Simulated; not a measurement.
## Structure optimisation: carbon, simple cubic

Theory: DFT, RPBE, plane waves (420 eV) with PAW, scalar-relativistic. (PAW data from PBE, frozen cores regenerated.)

k-point mesh 16×16×16, Fermi-Dirac smearing 0.1 eV, no spin polarisation. Cell and atoms relax.

Starting structure:

```yaml
crystal:
  lattice:
    - [1.92608, 0.00000, 0.00000]
    - [0.00000, 1.92608, 0.00000]
    - [0.00000, 0.00000, 1.92608]
  atoms:
    - { symbol: C, position: [0.00000, 0.00000, 0.00000] }
```

Q: The pressure at the start is -42.4 GPa. By how much does the volume change?

A: From 7.15 to 5.62 Å³ per atom, -21.3 %. The final cell has a = 1.778 Å.

Q: How much energy does the relaxation gain?

A: 247.3 meV per atom.

Cost: the RPBE relaxation behind this took 3.6 s on 2 threads of Arm Neoverse V1. The host was shared with other jobs. The program was a development build.
